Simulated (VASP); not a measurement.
# Si12Ni2H (an interface model) in VASP: further runs, part 2 of 3

VASP 6.6.1. Earlier steps stand in the parts before.

### 3 Work function, PBE+D3(BJ)

INCAR reads:

```
ALGO = Normal ; DIPOL = 0.5 0.5 0.524
EDIFF = 1E-6 ; ENCUT = 520
GGA = PE ; IDIPOL = 3
ISIF = 2 ; ISMEAR = 1
IVDW = 12 ; KPAR = 4
LASPH = True ; LCHARG = True
LDIPOL = True ; LREAL = False
LVACPOTAV = True ; LVHAR = True
LWAVE = False ; NELM = 120
PREC = Accurate ; SIGMA = 0.1
```

KPOINTS reads:

```
k-points
0
Gamma
  10 10 1
```

POSCAR reads:

```
Si12Ni2H                                
1.0
    3.8668983000      0.0000000000      0.0000000000
   -1.9334491000      3.3488322000      0.0000000000
    0.0000000000      0.0000000000     30.6252887400
  Si              Ni              H             
    12     2     1
Direct
     0.0000000000000000    1.0000000000000000    0.2455131406694269
     0.6666669999999968    0.3333330000000032    0.2703659115307573
     0.6666669999999968    0.3333330000000032    0.3475174884459040
     0.3333330000000032    0.6666669999999968    0.3731412003215626
     0.3333330000000032    0.6666669999999968    0.4503467659076793
     0.0000000000000000    0.0000000000000000    0.4759275234675234
     0.0000000000000000    0.0000000000000000    0.5532690995469000
     0.6666669999999968    0.3333330000000032    0.5785491025012949
     0.6666669999999968    0.3333330000000032    0.6554895849893373
     0.0000000000000000    0.0000000000000000    0.7003706429932611
     0.3333340000000007    0.6666659999999993    0.7564083968943685
     0.6666669999999968    0.3333330000000032    0.8011469572597838
     0.3333340000000007    0.6666659999999993    0.6808622867550829
     1.0000000000000000    0.0000000000000000    0.7776388866660061
     0.0000000000000000    0.0000000000000000    0.1963823420511047
```

Potentials or basis: VASP PAW PBE potentials, release 64 (Si, Ni, H).

Run with:

```
$ cat potpaw_PBE.64/Si/POTCAR potpaw_PBE.64/Ni/POTCAR potpaw_PBE.64/H/POTCAR > POTCAR
$ mpirun -np 4 vasp_std > vasp.out
```

OUTCAR:

```text
EDIFF = 1E-6
   ENCUT = 520
   GGA = PE
   ISIF = 2
   ISMEAR = 1
   IVDW = 12
   LASPH = True
   LREAL = False
   NELM = 120
   PREC = Accurate
 IVDW          = 12

 ion  position               nearest neighbor table
   1  0.000  0.000  0.246-  15 1.50   2 2.36   2 2.36   2 2.36
   2  0.667  0.333  0.270-   1 2.36   1 2.36   1 2.36   3 2.36
   3  0.667  0.333  0.348-   2 2.36   4 2.37   4 2.37   4 2.37
   4  0.333  0.667  0.373-   5 2.36   3 2.37   3 2.37   3 2.37
   5  0.333  0.667  0.450-   4 2.36   6 2.37   6 2.37   6 2.37
   6  0.000  0.000  0.476-   5 2.37   5 2.37   5 2.37   7 2.37
   7  0.000  0.000  0.553-   8 2.36   8 2.36   8 2.36   6 2.37
   8  0.667  0.333  0.579-   9 2.36   7 2.36   7 2.36   7 2.36
   9  0.667  0.333  0.655-   8 2.36  13 2.36  13 2.36  13 2.36  10 2.62  10 2.62  10 2.62
  10  0.000  0.000  0.700-  13 2.31  13 2.31  13 2.31  14 2.37   9 2.62   9 2.62   9 2.62  11 2.82
                            11 2.82  11 2.82
  11  0.333  0.667  0.756-  13 2.31  14 2.33  14 2.33  14 2.33  12 2.62  12 2.62  12 2.62  10 2.82
                            10 2.82  10 2.82
  12  0.667  0.333  0.801-  14 2.35  14 2.35  14 2.35  11 2.62  11 2.62  11 2.62
  13  0.333  0.667  0.681-  10 2.31  10 2.31  10 2.31  11 2.31   9 2.36   9 2.36   9 2.36
  14  0.000  0.000  0.778-  11 2.33  11 2.33  11 2.33  12 2.35  12 2.35  12 2.35  10 2.37
  15  0.000  0.000  0.196-   1 1.50

  LATTYP: Found a hexagonal cell.
 ALAT       =     3.8668983000
 C/A-ratio  =     7.9198588543

  Lattice vectors:

 A1 = (   3.8668983000,   0.0000000000,   0.0000000000)
 A2 = (  -1.9334491000,   3.3488322000,   0.0000000000)
 A3 = (   0.0000000000,   0.0000000000,  30.6252887400)

Analysis of symmetry for initial positions (statically):
=====================================================================
 Subroutine PRICEL returns:
 Original cell was already a primitive cell.

 Routine SETGRP: Setting up the symmetry group for a
 hexagonal supercell.

 Subroutine GETGRP returns: Found  6 space group operations
 (whereof  6 operations were pure point group operations)
 out of a pool of 24 trial point group operations.

The static configuration has the point symmetry C_3v.

Analysis of symmetry for dynamics (positions and initial velocities):
=====================================================================
 Subroutine PRICEL returns:
 Original cell was already a primitive cell.

 Routine SETGRP: Setting up the symmetry group for a
 hexagonal supercell.

 Subroutine GETGRP returns: Found  6 space group operations
 (whereof  6 operations were pure point group operations)
 out of a pool of 24 trial point group operations.

The dynamic configuration has the point symmetry C_3v.

 Subroutine INISYM returns: Found  6 space group operations
 (whereof  6 operations are pure point group operations),
 and found     1 'primitive' translations

----------------------------------------------------------------------------------------

                                     Primitive cell

  volume of cell :     396.5850

[... 94 lines left out ...]
   PREC   = accura    normal or accurate (medium, high low for compatibility)
   ISTART =      0    job   : 0-new  1-cont  2-samecut
   ICHARG =      2    charge: 1-file 2-atom 10-const
   ISPIN  =      1    spin polarized calculation?
   LNONCOLLINEAR =      F non collinear calculations
   LSORBIT =      F    spin-orbit coupling
   LASPH  =      T    aspherical Exc in radial PAW
   ENCUT  =  520.0 eV  38.22 Ry    6.18 a.u.   7.19  7.19 56.94*2*pi/ulx,y,z
   NELM   =    120;   NELMIN=  2; NELMDL= -5     # of ELM steps
   EDIFF  = 0.1E-05   stopping-criterion for ELM
   LREAL  =      F    real-space projection
   EDIFFG = 0.1E-04   stopping-criterion for IOM
   NSW    =      0    number of steps for IOM
   IBRION =     -1    ionic relax: 0-MD 1-quasi-New 2-CG
   NFREE  =      0    steps in history (QN), initial steepest desc. (CG)
   ISIF   =      2    stress and relaxation
   ISYM   =      2    0-nonsym 1-usesym 2-fastsym
   POTIM  = 0.5000    time-step for ionic-motion
   TEBEG  =    0.0;   TEEND  =   0.0 temperature during run
   PSTRESS=    0.0 pullay stress
   NELECT =      69.0000    total number of electrons
   NUPDOWN=      -1.0000    fix difference up-down
   EMIN   =  10.00;   EMAX   =-10.00  energy-range for DOS
   EFERMI =   0.00;   METHOD = LEGACY
   ISMEAR =     1;   SIGMA  =   0.10  broadening in eV -4-tet -1-fermi 0-gaus
   EFERMI_NEDOS =   21; number of points for ismear=-14 and -15
   IALGO  =     38    algorithm
   IMIX   =      4    mixing-type and parameters
     AMIX     =   0.40;   BMIX     =  1.00
     AMIX_MAG =   1.60;   BMIX_MAG =  1.00
  volume/ion in A,a.u.               =      26.44       178.42
  Fermi-wavevector in a.u.,A,eV,Ry     =   0.913929  1.727075 11.364485  0.835266
  Thomas-Fermi vector in A             =   2.038497
   LORBIT       =      0    0 simple, 1 ext, 2 COOP (PROOUT), +10 PAW based schemes
   GGA     = PE    functional components
   LHFCALC =     F    Hartree Fock is set to
   AEXX    =    0.0000 exact exchange contribution
   IVDW    =    12    specifies the selected vdW correction
   LEPSILON=     F    determine dielectric tensor
   LRPA    =     F    only Hartree local field effects (RPA)
 non-spin polarized calculation
 Methfessel and Paxton  Order N= 1 SIGMA  =   0.10
  energy-cutoff  :      520.00
  volume of cell :      396.59
 maximum number of plane-waves:     10729
 NGX is ok and might be reduce to    30
   NGX = 15   NGY = 15   NGZ =113

 dipolmoment           0.000000      0.000000     -0.496494 electrons x Angstroem

 number of electron      69.0000004 magnetization

 dipolmoment           0.000000      0.000000      0.030522 electrons x Angstroem

 Free energy of the ion-electron system (eV)
  ---------------------------------------------------
  ext. energy  EPLUGINS =         0.00000000
  ---------------------------------------------------
  free energy    TOTEN  =       -80.22979946 eV

  energy without entropy =      -80.22978721  energy(sigma->0) =      -80.22979538

 E-fermi :   2.7018     XC(G=0):  -6.8507

 val. band max:        2.6300264922   @ k =   0.1000   0.1000   0.0000
 cond. band min:       2.7386239185   @ k =   0.2000   0.1000   0.0000
 fundamental gap:      0.1085974263
 Fermi energy:         2.7018177255

 k-point     1 :       0.0000    0.0000    0.0000
  band No.  band energies     occupation
      1      -9.9937      2.00000
      2      -9.3258      2.00000
      3      -8.9472      2.00000
      4      -8.4812      2.00000
      5      -8.0544      2.00000
      6      -7.5006      2.00000
[... 619 lines left out ...]
     41       5.4055      0.00000
     42       5.7548      0.00000

------------------------ aborting loop because EDIFF is reached ----------------------------------------

 Edisp (eV)   -4.38960

 E8    (eV) :    -1.8550

  FORCE on cell =-STRESS in cart. coord.  units (eV):
  Direction    XX          YY          ZZ          XY          YZ          ZX
  --------------------------------------------------------------------------------------
  -------------------------------------------------------------------------------------
  Total      -5.66048    -5.66048    -3.16656    -0.00000     0.00000    -0.00000
  in kB     -22.86796   -22.86796   -12.79269    -0.00000     0.00000    -0.00000
  external pressure =      -19.51 kB  Pullay stress =        0.00 kB

 VOLUME and BASIS-vectors are now :
 -----------------------------------------------------------------------------
  energy-cutoff  :      520.00
  volume of cell :      396.59
      direct lattice vectors                 reciprocal lattice vectors
     3.866898300  0.000000000  0.000000000     0.258605198  0.149305775  0.000000000
    -1.933449100  3.348832200  0.000000000     0.000000000  0.298611558  0.000000000
     0.000000000  0.000000000 30.625288740     0.000000000  0.000000000  0.032652753

 POSITION                                       TOTAL-FORCE (eV/Angst)
 -----------------------------------------------------------------------------------
      0.00000      0.00000      7.51891        -0.000000      0.000000      0.069058
      1.93345      1.11628      8.28003        -0.000000      0.000000      0.051528
      1.93345      1.11628     10.64282         0.000000     -0.000000     -0.002823
     -0.00000      2.23256     11.42756        -0.000000      0.000000      0.010054
     -0.00000      2.23256     13.79200        -0.000000      0.000000     -0.001738
      0.00000      0.00000     14.57542        -0.000000      0.000000      0.007886
      0.00000      0.00000     16.94403        -0.000000      0.000000      0.037381
      1.93345      1.11628     17.71823         0.000000     -0.000000      0.050960
      1.93345      1.11628     20.07456        -0.000000      0.000000      0.026422
      0.00000      0.00000     21.44905        -0.000000      0.000000     -0.004389
      0.00000      2.23255     23.16523        -0.000000      0.000000     -0.082900
      1.93345      1.11628     24.53536        -0.000000      0.000000     -0.109783
      0.00000      2.23255     20.85160         0.000000      0.000000      0.015508
      0.00000      0.00000     23.81542         0.000000     -0.000000     -0.086908
      0.00000      0.00000      6.01427        -0.000000      0.000000      0.019744
 -----------------------------------------------------------------------------------
    total drift:                               -0.000296      0.000171      0.000857

  FREE ENERGIE OF THE ION-ELECTRON SYSTEM (eV)
  ---------------------------------------------------
  free  energy   TOTEN  =       -84.6193958417 eV

  energy  without entropy=      -84.6193835974  energy(sigma->0) =      -84.61939176

 vacuum level on the upper side and lower side of the slab         7.452         7.026
```

Run time: 3.9 min. Hardware: 4 MPI ranks of Intel Xeon Platinum 8488C (Sapphire Rapids), shared host; peak memory 0.58 GiB.

Results:

* Free energy: -84.6194 eV
* Largest force: 0.110 eV/Å
* Band gap on the k mesh: none (metal or under the smearing width)
* Dispersion energy per atom: -0.293 eV
* Work function of the upper face: 4.75 eV
* Work function of the lower face: 4.32 eV

Forces on the atoms (eV/Å):
```
Si   0.000  0.000  0.069
Si   0.000  0.000  0.052
Si   0.000  0.000 -0.003
Si   0.000  0.000  0.010
Si   0.000  0.000 -0.002
Si   0.000  0.000  0.008
Si   0.000  0.000  0.037
Si   0.000  0.000  0.051
Si   0.000  0.000  0.026
Si   0.000  0.000 -0.004
Si   0.000  0.000 -0.083
Si   0.000  0.000 -0.110
Ni   0.000  0.000  0.016
Ni   0.000  0.000 -0.087
H    0.000  0.000  0.020
```

Levels at points of the mesh, in eV from the Fermi level:
| k point | band 31 | band 32 | band 33 | band 34 | band 35 | band 36 | band 37 | band 38 | band 39 | band 40 |
| --- | --- | --- | --- | --- | --- | --- | --- | --- | --- | --- |
| (0.00, 0.00, 0.00) | 0.17 | 0.17 | 0.25 | 1.17 | 1.31 | 1.52 | 1.54 | 1.54 | 1.77 | 2.01 |
| (0.50, 0.00, 0.00) | -2.13 | -1.80 | -1.63 | -1.42 | -0.69 | 0.53 | 0.66 | 0.92 | 0.99 | 1.25 |

### 4 Work function, PBE

INCAR reads:

```
ALGO = Normal ; DIPOL = 0.5 0.5 0.524
EDIFF = 1E-6 ; ENCUT = 520
GGA = PE ; IDIPOL = 3
ISIF = 2 ; ISMEAR = 1
KPAR = 4 ; LASPH = True
LCHARG = True ; LDIPOL = True
LREAL = False ; LVACPOTAV = True
LVHAR = True ; LWAVE = False
NELM = 120 ; PREC = Accurate
SIGMA = 0.1
```

KPOINTS reads:

```
k-points
0
Gamma
  15 15 1
```

POSCAR is that of step 3.

Potentials or basis: VASP PAW PBE potentials, release 64 (Si, Ni, H).

Run with:

```
$ cat potpaw_PBE.64/Si/POTCAR potpaw_PBE.64/Ni/POTCAR potpaw_PBE.64/H/POTCAR > POTCAR
$ mpirun -np 4 vasp_std > vasp.out
```

OUTCAR:

```text
EDIFF = 1E-6
   ENCUT = 520
   GGA = PE
   ISIF = 2
   ISMEAR = 1
   LASPH = True
   LREAL = False
   NELM = 120
   PREC = Accurate

 ion  position               nearest neighbor table
   1  0.000  0.000  0.246-  15 1.50   2 2.36   2 2.36   2 2.36
   2  0.667  0.333  0.270-   1 2.36   1 2.36   1 2.36   3 2.36
   3  0.667  0.333  0.348-   2 2.36   4 2.37   4 2.37   4 2.37
   4  0.333  0.667  0.373-   5 2.36   3 2.37   3 2.37   3 2.37
   5  0.333  0.667  0.450-   4 2.36   6 2.37   6 2.37   6 2.37
   6  0.000  0.000  0.476-   5 2.37   5 2.37   5 2.37   7 2.37
   7  0.000  0.000  0.553-   8 2.36   8 2.36   8 2.36   6 2.37
   8  0.667  0.333  0.579-   9 2.36   7 2.36   7 2.36   7 2.36
   9  0.667  0.333  0.655-   8 2.36  13 2.36  13 2.36  13 2.36  10 2.62  10 2.62  10 2.62
  10  0.000  0.000  0.700-  13 2.31  13 2.31  13 2.31  14 2.37   9 2.62   9 2.62   9 2.62  11 2.82
                            11 2.82  11 2.82
  11  0.333  0.667  0.756-  13 2.31  14 2.33  14 2.33  14 2.33  12 2.62  12 2.62  12 2.62  10 2.82
                            10 2.82  10 2.82
  12  0.667  0.333  0.801-  14 2.35  14 2.35  14 2.35  11 2.62  11 2.62  11 2.62
  13  0.333  0.667  0.681-  10 2.31  10 2.31  10 2.31  11 2.31   9 2.36   9 2.36   9 2.36
  14  0.000  0.000  0.778-  11 2.33  11 2.33  11 2.33  12 2.35  12 2.35  12 2.35  10 2.37
  15  0.000  0.000  0.196-   1 1.50

  LATTYP: Found a hexagonal cell.
 ALAT       =     3.8668983000
 C/A-ratio  =     7.9198588543

  Lattice vectors:

 A1 = (   3.8668983000,   0.0000000000,   0.0000000000)
 A2 = (  -1.9334491000,   3.3488322000,   0.0000000000)
 A3 = (   0.0000000000,   0.0000000000,  30.6252887400)

Analysis of symmetry for initial positions (statically):
=====================================================================
 Subroutine PRICEL returns:
 Original cell was already a primitive cell.

 Routine SETGRP: Setting up the symmetry group for a
 hexagonal supercell.

 Subroutine GETGRP returns: Found  6 space group operations
 (whereof  6 operations were pure point group operations)
 out of a pool of 24 trial point group operations.

[... 188 lines left out ...]
  ext. energy  EPLUGINS =         0.00000000
  ---------------------------------------------------
  free energy    TOTEN  =       -80.23217066 eV

  energy without entropy =      -80.23182172  energy(sigma->0) =      -80.23205435

 E-fermi :   2.6966     XC(G=0):  -6.8576

 val. band max:        2.6349501989   @ k =   0.0667   0.0000   0.0000
 cond. band min:       2.7042951950   @ k =   0.2000   0.1333   0.0000
 fundamental gap:      0.0693449961
 Fermi energy:         2.6965644369

 k-point     1 :       0.0000    0.0000    0.0000
  band No.  band energies     occupation
      1     -10.0046      2.00000
      2      -9.3260      2.00000
      3      -8.9471      2.00000
      4      -8.4872      2.00000
      5      -8.0605      2.00000
      6      -7.5010      2.00000
[... 1069 lines left out ...]
     41       5.4950      0.00000
     42       5.6454      0.00000

 [... further k-points ...]

------------------------ aborting loop because EDIFF is reached ----------------------------------------

  FORCE on cell =-STRESS in cart. coord.  units (eV):
  Direction    XX          YY          ZZ          XY          YZ          ZX
  --------------------------------------------------------------------------------------
  -------------------------------------------------------------------------------------
  Total       -1.4766128     -1.4766128      0.4878709     -0.0000000      0.0000000     -0.0000000
  in kB       -5.9654179     -5.9654180      1.9709661     -0.0000001      0.0000000     -0.0000000
  external PRESSURE =      -3.3199566 kB  Pullay stress =       0.0000000 kB

 VOLUME and BASIS-vectors are now :
 -----------------------------------------------------------------------------
  energy-cutoff  :      520.00
  volume of cell :      396.59
      direct lattice vectors                 reciprocal lattice vectors
     3.866898300  0.000000000  0.000000000     0.258605198  0.149305775  0.000000000
    -1.933449100  3.348832200  0.000000000     0.000000000  0.298611558  0.000000000
     0.000000000  0.000000000 30.625288740     0.000000000  0.000000000  0.032652753

 POSITION                                       TOTAL-FORCE (eV/Angst)
 -----------------------------------------------------------------------------------
      0.00000      0.00000      7.51891        -0.000000      0.000000     -0.011181
      1.93345      1.11628      8.28003        -0.000000      0.000000     -0.015400
      1.93345      1.11628     10.64282        -0.000000     -0.000000     -0.019788
     -0.00000      2.23256     11.42756        -0.000000      0.000000      0.003087
     -0.00000      2.23256     13.79200         0.000000     -0.000000     -0.004402
      0.00000      0.00000     14.57542        -0.000000      0.000000      0.004979
      0.00000      0.00000     16.94403         0.000000     -0.000000      0.014261
      1.93345      1.11628     17.71823        -0.000000      0.000000      0.004908
      1.93345      1.11628     20.07456        -0.000000      0.000000     -0.055531
      0.00000      0.00000     21.44905        -0.000000      0.000000      0.047745
      0.00000      2.23255     23.16523         0.000000     -0.000000     -0.062657
      1.93345      1.11628     24.53536        -0.000000      0.000000      0.068907
      0.00000      2.23255     20.85160         0.000000      0.000000      0.020588
      0.00000      0.00000     23.81542         0.000000     -0.000000     -0.001660
      0.00000      0.00000      6.01427        -0.000000      0.000000      0.006143
 -----------------------------------------------------------------------------------
    total drift:                               -0.000297      0.000172     -0.000113

  FREE ENERGIE OF THE ION-ELECTRON SYSTEM (eV)
  ---------------------------------------------------
  free  energy   TOTEN  =       -80.2321706629 eV

  energy  without entropy=      -80.2318217152  energy(sigma->0) =      -80.23205435

 vacuum level on the upper side and lower side of the slab         7.467         7.021
```

OSZICAR:

```text
N       E                     dE             d eps       ncg     rms          rms(c)
DAV:   1     0.375073320963E+03    0.37507E+03   -0.26060E+04  2268   0.136E+03
DAV:   2    -0.451589418264E+02   -0.42023E+03   -0.40544E+03  2530   0.278E+02
DAV:   3    -0.834639465649E+02   -0.38305E+02   -0.37593E+02  2840   0.960E+01
DAV:   4    -0.850481332647E+02   -0.15842E+01   -0.15725E+01  3144   0.198E+01
[... 32 lines left out ...]
DAV:  37    -0.802321993966E+02   -0.44393E-05   -0.72006E-06  2684   0.185E-02    0.345E-02
DAV:  38    -0.802321905847E+02    0.88119E-05   -0.23005E-06  1968   0.357E-02    0.312E-02
DAV:  39    -0.802321678446E+02    0.22740E-04   -0.93235E-05  3720   0.183E-01    0.117E-02
DAV:  40    -0.802321703364E+02   -0.24918E-05   -0.28421E-05  2682   0.205E-02    0.133E-02
DAV:  41    -0.802321706629E+02   -0.32650E-06   -0.12657E-06  1960   0.641E-03
   1 F= -.80232171E+02 E0= -.80232054E+02  d E =-.348948E-03
```

It took 6.4 min on 4 MPI ranks of Intel Xeon Platinum 8488C (Sapphire Rapids), shared host; peak memory 0.71 GiB.

What came out:

```
Free energy                     : -80.2322 eV
Largest force                   : 0.069 eV/Å
Band gap on the k mesh          : none (metal or under the smearing width)
Work function of the upper face : 4.77 eV
Work function of the lower face : 4.32 eV
```

Forces on the atoms (eV/Å):
```
Si   0.000  0.000 -0.011
Si   0.000  0.000 -0.015
Si   0.000  0.000 -0.020
Si   0.000  0.000  0.003
Si   0.000  0.000 -0.004
Si   0.000  0.000  0.005
Si   0.000  0.000  0.014
Si   0.000  0.000  0.005
Si   0.000  0.000 -0.056
Si   0.000  0.000  0.048
Si   0.000  0.000 -0.063
Si   0.000  0.000  0.069
Ni   0.000  0.000  0.021
Ni   0.000  0.000 -0.002
H    0.000  0.000  0.006
```

Spin polarisation is off, so any magnetic state and its effect on volume and gap are missing.

(Part 2 of 3 ends here.)
